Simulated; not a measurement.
## AlB2N3: rattling a relaxed structure

The cell was found from a structure generator's guess, not taken from experiment.

Computed with DFT PBE, scalar-relativistic, plane waves, PAW. Plane waves to 420 eV, a k mesh through Γ of 6×6×8 on the computed 6-atom cell and Gaussian smearing (0.02 eV); no spin polarisation.

The cell below (6 atoms, space group Cm (No. 8)) is relaxed within its symmetry.

```cif
data_structure
_symmetry_space_group_name_H-M 'P 1'
_symmetry_Int_Tables_number 1
_cell_length_a 4.5961
_cell_length_b 4.5961
_cell_length_c 3.2372
_cell_angle_alpha 101.483
_cell_angle_beta 101.483
_cell_angle_gamma 119.359
_cell_volume 54.77
loop_
_atom_site_label
_atom_site_type_symbol
_atom_site_fract_x
_atom_site_fract_y
_atom_site_fract_z
_atom_site_occupancy
Al1 Al 0.26710 0.26710 0.81051 1
B1 B 0.01512 0.67388 0.04074 1
B2 B 0.67388 0.01512 0.04074 1
N1 N 0.70768 0.33160 0.98157 1
N2 N 0.00732 0.00732 0.15296 1
N3 N 0.33160 0.70768 0.98157 1
```

For the test a repeat of it with 12 atoms (edges 4.60, 4.60, 6.31 Å) was strained at random (σ = 1.5 % a component), the atoms were moved at random (σ = 0.05 Å), and all was relaxed again on a coarse 4×4×2 mesh (in the run’s order of axes) with 0.10 eV smearing, with no symmetry imposed.

Problem. Is the structure stable against such a distortion?

Solution. It returns, within 1 meV/atom of the unmoved cell on that mesh and with the same symmetry when read at 0.1 Å. So it is stable against the distortions that fit this cell and that this random move excites. Modes that don't fit the cell aren't tested.

Wall times, where recorded: PBE single point (12 atoms), 3.7 s; PBE cell relaxation (2 runs, 6 to 12 atoms), 28 to 61 s each. They ran on one thread of Arm Neoverse V2. Launch command: `dft run input.yaml --threads 1 --pin off --max-ram 2560MiB --backend cpu --events-out ev --progress --plain --runs-dir out`. This isn't a like-for-like benchmark. The hosts were shared with other jobs. The program was a development build.
